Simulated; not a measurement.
**ScAlN2: the band gap up the ladder of functionals**

An exercise on one series of results from a longer session: the logs are not shown, and one member is left open.

Program: an electronic-structure code. PAW datasets, plane waves. No spin polarisation. The prototype was imposed, so other structures may be more stable.

## Starting point

The cell was relaxed beforehand with r2SCAN.

The symmetry is P3m1 (No. 156, trigonal); conventional cell a = 3.322 Å, c = 5.167 Å, 12.35 Å³ an atom. Near Al stand 4 N at 1.88–1.98 Å; near Sc stand 4 N at 2.02–2.16 Å; near N stand 1 Al at 1.88 Å and 3 Sc at 2.02 Å; near N stand 3 Al at 1.98 Å and 1 Sc at 2.16 Å.

As a file:

```
Al Sc N
1.0
     3.32230    0.00000    0.00000
    -1.66115    2.87719    0.00000
     0.00000    0.00000    5.16664
Al Sc N
1 1 2
Direct
  0.33333 0.66667 0.99899
  0.66667 0.33333 0.48570
  0.33333 0.66667 0.36206
  0.66667 0.33333 0.90325
```

The first run:

The input, input.yaml:

```yaml
crystal:
  lattice:
    - [3.3222976056, 0.0, 0.0]
    - [-1.6611488028, 2.8771941254, 0.0]
    - [0.0, 0.0, 5.1666431254]
  atoms:
    - { symbol: Al, position: [0.3333333333, 0.6666666667, -0.0010057898] }
    - { symbol: Sc, position: [0.6666666667, 0.3333333333, 0.4856997084] }
    - { symbol: "N", position: [0.3333333333, 0.6666666667, 0.3620601103] }
    - { symbol: "N", position: [0.6666666667, 0.3333333333, 0.9032459711] }
kpoints:
  mp_grid: { grid: [12, 12, 6] }
  band_path:
    path:
      - [[0.0, 0.0, 0.0], [0.5, 6.393909924787e-17, -3.719822882946e-19], [0.3333333333333, 0.3333333333333, -7.439645765891e-19], [0.0, 0.0, 0.0], [6.029600342075e-51, 3.96020192773e-36, 0.5], [0.5, 6.382379315402e-17, 0.5], [0.3333333333333, 0.3333333333333, 0.5], [6.029600342075e-51, 3.96020192773e-36, 0.5]]
      - [[0.5, 6.382379315402e-17, 0.5], [0.5, 6.393909924787e-17, -3.719822882946e-19]]
      - [[0.3333333333333, 0.3333333333333, 0.5], [0.3333333333333, 0.3333333333333, -7.439645765891e-19]]
    npoints: 10
hamiltonian:
  xc: pbe
scf:
  occupations: { method: fermi_dirac, width: 0.02 }
  n_extra_bands: 5
output:
  forces: true
  stress: true
  eigenvalues: true
```

On the command line:

```bash
dft run input.yaml --threads 2 --pin off --max-ram 2211MiB --backend cpu --events-out ev --progress --plain --runs-dir out
```

Among the steps run: Band structure with PBE; Single point with r2SCAN; HSE06; One-shot GW from PBE; Single point with PBE0.

One table of the session follows, with a row left open; its other results are not shown here.

```
                     level  gap (eV)
                       PBE      3.21
                    r2SCAN         ?
                     HSE06      4.47
G0W0@PBE (147 empty bands)      4.11
                      PBE0      5.19
```

Q: Estimate the row for r2SCAN from the others.

The run gave: gap (eV): 3.61. In the column «gap (eV)» it lies between PBE (3.21) and G0W0@PBE (147 empty bands) (4.11).

Meshes: PBE 12×12×6, r2SCAN 12×12×6, HSE06 6×6×4, PBE0 6×6×4

In words: PBE gives the least gap, 3.21 eV, and PBE0 the largest, 5.19 eV. PBE reaches 78 % of the G0W0@PBE value, and r2SCAN 88 %. PBE0 lies 0.72 eV above HSE06, which differs from it by screening the long-range exchange. The levels disagree on whether the gap is direct. The G0W0 figures hold for the stated bands, cutoff and mesh and aren't extrapolated.

Caveats from the session: Warnings in the runs' records: stress scf threshold loose, stress exchange threshold loose.

Time and hardware: 5 timed runs behind this (inputs of 4 atoms) needed 5.2 s to 2.8 min of wall time each (median 52 s), on 2 threads of Arm Neoverse V2. Of these: PBE band structure, 5.2 s; r2SCAN single point, 11 s; PBE0 single point, 52 s; HSE06 single point, 53 s. This isn't a like-for-like benchmark. The hosts were shared, so the times are rough. The program was a development build.
